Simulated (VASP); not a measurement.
Write the native input for VASP 6.6.1 that does the following.

- Task: single point
- Functional: PBE
- Potentials or basis: VASP PAW PBE potentials, release 64 (Si, N)
- Cutoff: 520 eV
- k mesh: 6 × 6 × 5
- Occupations: fermi-dirac, width 0.1 eV
- Spin: no spin polarisation
- Dipole correction: no
- Further INCAR settings: ALGO = Normal; EDIFF = 1e-07; NBANDS = 14

The structure of Si2N lies in POSCAR:

```
Si2N
1.0
    3.3986730000      0.0000000000      0.0000000000
   -1.6993370000      2.9433380000      0.0000000000
    0.0000000000      0.0000000000      3.5885750000
Si N
2 1
Direct
    0.3333000000      0.6667000000      0.5000000000
    0.6666000000      0.3333000000      0.5000000000
    0.0000000000      0.0000000000      0.0000000000
```

The cell was built by a generator and needn't be a form met in nature.

One way to write it, as run:

INCAR

```
SYSTEM = Si2N
ALGO = Normal ; EDIFF = 1E-7
ENCUT = 520 ; GGA = PE
ISIF = 2 ; ISMEAR = -1
LASPH = .TRUE. ; LCHARG = .FALSE.
LREAL = .FALSE. ; LWAVE = .FALSE.
NBANDS = 14 ; NELM = 100
PREC = Accurate ; SIGMA = 0.1
```

KPOINTS

```
k-points
0
G
  6 6 5
  0 0 0
```

Potentials or basis: VASP PAW PBE potentials, release 64 (Si, N).

Command:

```console
$ cat potpaw_PBE.64/Si/POTCAR potpaw_PBE.64/N/POTCAR > POTCAR
$ mpirun -np 1 vasp_std > vasp.out
```

Results of the run:

- Pressure: 55.4 GPa
- Largest force: 0.009 eV/Å
- Band gap on the k mesh: none (metal or under the smearing width)

Caveat: the pressure on the cell as given is tens of GPa.

It took 23 s on 1 thread of Intel(R) Xeon(R) Platinum 8488C (Sapphire Rapids), on a shared host, peak memory 0.15 GiB.
